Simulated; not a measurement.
Theory: DFT PBE, scalar-relativistic, plane waves, PAW. All cells share a 420 eV cutoff and Γ-centred k meshes spaced at most about 0.3 Å⁻¹ (about 0.25 or finer for metals, 2π included). No spin polarisation.

All energies are static (0 K, no zero-point motion).

**Question.** Which of these relaxed structures of Li2H3 is the lowest in energy?
1.

Space group P-3m1 (No. 164). a = 3.271 Å, b = 3.271 Å, c = 3.948 Å, α = 90.00°, β = 90.00°, γ = 120.00°
| atom | site | symmetry | x | y | z |
| --- | --- | --- | --- | --- | --- |
| Li | 2d | 3m. | 0.3333 | 0.6667 | 0.2273 |
| H | 1a | -3m. | 0.0000 | 0.0000 | 0.0000 |
| H | 2d | 3m. | 0.3333 | 0.6667 | 0.7310 |

2.

Space group Pn-3m:1 (No. 224). a = 4.405 Å, b = 4.405 Å, c = 4.405 Å, α = 90.00°, β = 90.00°, γ = 90.00°
| atom | site | symmetry | x | y | z |
| --- | --- | --- | --- | --- | --- |
| Li | 4b | .-3m | 0.2500 | 0.2500 | 0.2500 |
| H | 6d | -42.m | 0.0000 | 0.5000 | 0.5000 |

3.

Space group Amm2 (No. 38). a = 3.933 Å, b = 2.980 Å, c = 6.353 Å, α = 90.00°, β = 90.00°, γ = 90.00°
```
atom  site  symmetry       x       y       z
  Li    2b       mm2  0.5000  0.0000  0.3429
  Li    2a       mm2  0.0000  0.5000  0.1367
   H    2b       mm2  0.5000  0.0000  0.0604
   H    2a       mm2  0.0000  0.0000  0.3332
   H    2b       mm2  0.5000  0.5000  0.1274
```

**Answer.** 3. The next of these, cell 1, lies 45 meV/atom higher. Counting H atoms around Li (those within 1.25 times the shortest such distance or 1.15 times the sum of covalent radii; a slash parts the counts of unlike sites): cell 3 has Li 5/8; cell 1 has Li 8; cell 2 has Li 6. Origin: cell 1 and cell 2, invented; cell 3, invented, then shaken at random and relaxed again.

With hydrogen, zero-point motion can shift such differences by 10 meV/atom or more. Cells relaxed within their symmetry can be saddle points. Some candidate types were left out of the draw beforehand, so a known form may be missing.
